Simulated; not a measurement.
## How far is this Al5VN6 from the hull?

The calculation used an electronic-structure code, DFT PBE, scalar-relativistic, plane waves, PAW. Settings: cutoff 420 eV, Γ-centred meshes spaced at most about 0.3 Å⁻¹, and about 0.25 Å⁻¹ or finer for metals (2π included), Gaussian smearing. No spin polarisation.

The zero of energy is the elements' standard structures at the same level (N₂ as a molecule); no fitted shifts are applied.

These are static total energies at zero pressure.

The competitors are the elements and 12 reference phases of this chemical system (from databases or known types, among them Al3V, AlN, AlV, AlV2, AlV3, V2N, V2N3, V3N4), relaxed at the same level; other known phases may be missing.

The candidate was reached from: Al and V ordered on rock salt sites.

```xyz
12
Lattice="2.8690 0.0000 0.0000 -1.4345 2.4846 0.0000 0.0000 0.0000 14.2686" Properties=species:S:1:pos:R:3 pbc="T T T"
Al    0.0000    0.0000    0.0000
Al    0.0000    1.6564   11.9168
Al    1.4345    0.8282    9.5621
Al    0.0000    1.6564    4.7065
Al    1.4345    0.8282    2.3517
V     0.0000    0.0000    7.1343
N     1.4345    0.8282   13.0930
N     0.0000    0.0000   10.7429
N     0.0000    1.6564    8.4248
N     1.4345    0.8282    5.8438
N     0.0000    0.0000    3.5256
N     0.0000    1.6564    1.1756
```

The lowest competing mixture at this composition:

```
phase       space group             source  share of atoms  ΔE_f (eV/atom)
  AlN  P6_3mc (No. 186)                COD          0.8333          -1.368
   VN   P-6m2 (No. 187)  Materials Project          0.1667          -1.160
```

Question: What are the hull's energy here, the candidate's formation energy and its margin?

Answer: The hull lies at -1.333 eV/atom, the weighted sum of the last column. The candidate has -1.138 eV/atom, which is 195 meV/atom above it (196 meV/atom from unrounded values). The candidate matches no cell in the subsets of the Crystallography Open Database and the Materials Project at hand. It is metastable at best. Whether it is a true minimum wasn't tested by phonons.
